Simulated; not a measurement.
Level of theory: DFT PBE, scalar-relativistic, plane waves, PAW. All cells share a 420 eV cutoff and Γ-centred k meshes spaced at most about 0.3 Å⁻¹ (about 0.25 or finer for metals, 2π included). No spin polarisation.

Temperature and zero-point effects are left out.

Compare these two cells of TiAl₃, each relaxed at this level.

A.

```cif
data_structure
_symmetry_space_group_name_H-M 'Pm-3m'
_symmetry_Int_Tables_number 221
_cell_length_a 3.9797
_cell_length_b 3.9797
_cell_length_c 3.9797
_cell_angle_alpha 90.000
_cell_angle_beta 90.000
_cell_angle_gamma 90.000
_cell_volume 63.03
loop_
_atom_site_label
_atom_site_type_symbol
_atom_site_symmetry_multiplicity
_atom_site_Wyckoff_symbol
_atom_site_fract_x
_atom_site_fract_y
_atom_site_fract_z
_atom_site_occupancy
Ti1 Ti 1 b 0.50000 0.50000 0.50000 1
Al1 Al 3 d 0.00000 0.50000 0.00000 1
```

B.

```cif
data_structure
_symmetry_space_group_name_H-M 'I4/mmm'
_symmetry_Int_Tables_number 139
_cell_length_a 3.8455
_cell_length_b 3.8455
_cell_length_c 8.6224
_cell_angle_alpha 90.000
_cell_angle_beta 90.000
_cell_angle_gamma 90.000
_cell_volume 127.50
loop_
_atom_site_label
_atom_site_type_symbol
_atom_site_symmetry_multiplicity
_atom_site_Wyckoff_symbol
_atom_site_fract_x
_atom_site_fract_y
_atom_site_fract_z
_atom_site_occupancy
Ti1 Ti 2 a 0.00000 0.00000 0.00000 1
Al1 Al 2 b 0.50000 0.50000 0.00000 1
Al2 Al 4 d 0.00000 0.50000 0.25000 1
```

Task: Which placement of the atoms is lower in energy, and by how much?

Result: B is lower, by 28 meV/atom. The two share one framework of sites and differ in which element sits where. A has the Cu3Au (L1_2) type, space group Pm-3m (No. 221), 15.8 Å³/atom and no gap on its mesh; B has the TiAl3 (D0_22) type, space group I4/mmm (No. 139), 15.9 Å³/atom and no gap. Counting all near atoms (those within 1.25 times the shortest distance at each site), A and B both have Ti 12, Al 12. Origin: A and B, each reached from a Materials Project cell, among other starts. Shaken at random and relaxed again, A came back. The lowest form computed isn't among them: it has Ti and Al ordered on fcc sites, space group I4/mmm (No. 139), 15.8 Å³/atom and lies 5 meV/atom below the best shown. Checks on A: no imaginary mode on a 2×2×2 q mesh. Checks on B: no imaginary mode at Γ (other wave vectors untested).

For metals, differences of a few meV/atom aren't resolved.
